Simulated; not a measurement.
## CuPb under changes of volume

One of the cells (18.342 Å³/atom); the others are scaled copies at fixed shape and fractional positions:

```xyz
2
Lattice="3.5147 0.0000 0.0000 -1.7573 3.0438 0.0000 0.0000 0.0000 3.4291" Properties=species:S:1:pos:R:3 pbc="T T T"
Cu    0.0000    2.0292    0.0000
Pb    1.7573    1.0146    1.7146
```

The cell was built by a generator and needn't be a form met in nature.

```yaml
Program: an electronic-structure code
Functional: PBE
Potentials_or_basis: all-electron LAPW, scalar-relativistic
Cutoff: 307 eV (chosen from the basis error)
Basis_error_allowed: 0.0005 eV/atom
k_mesh: 9 × 9 × 8
Occupations: fermi-dirac, width 0.05 eV
Spin: no spin polarisation
```

```tsv
volume (Å³/atom)	energy over the lowest point (meV/atom)	pressure (GPa)
17.242	272.59	29.3
17.609	209.61	25.7
17.975	154.61	22.4
18.342	106.82	19.4
18.709	?	?
19.076	30.11	14.3
19.443	0.00	12.1
```

Q: What does the run at 18.709 Å³/atom give?

A: Energy over the lowest point 65.53 meV/atom; pressure 16.7 GPa.

Worked out: A Birch-Murnaghan fit of order 3 (a polynomial in V^(-2/3)) to the other rows has no minimum within the range. It gives 65.51 meV/atom at 18.709 Å³/atom, against the run's 65.53, and -dE/dV = 16.7 GPa, against 16.7.

Energies are extrapolated to zero smearing.

Cost: 7 timed runs behind this (PBE single point; inputs of 2 atoms) took 53 to 57 s of wall time each (median 55 s), on one thread of Arm Neoverse V2. Launch command: `dft run input.yaml --threads 1 --pin off --max-ram 3072MiB --backend cpu --events-out ev --progress --plain --runs-dir out`. The hosts were shared, and the program was a development build.
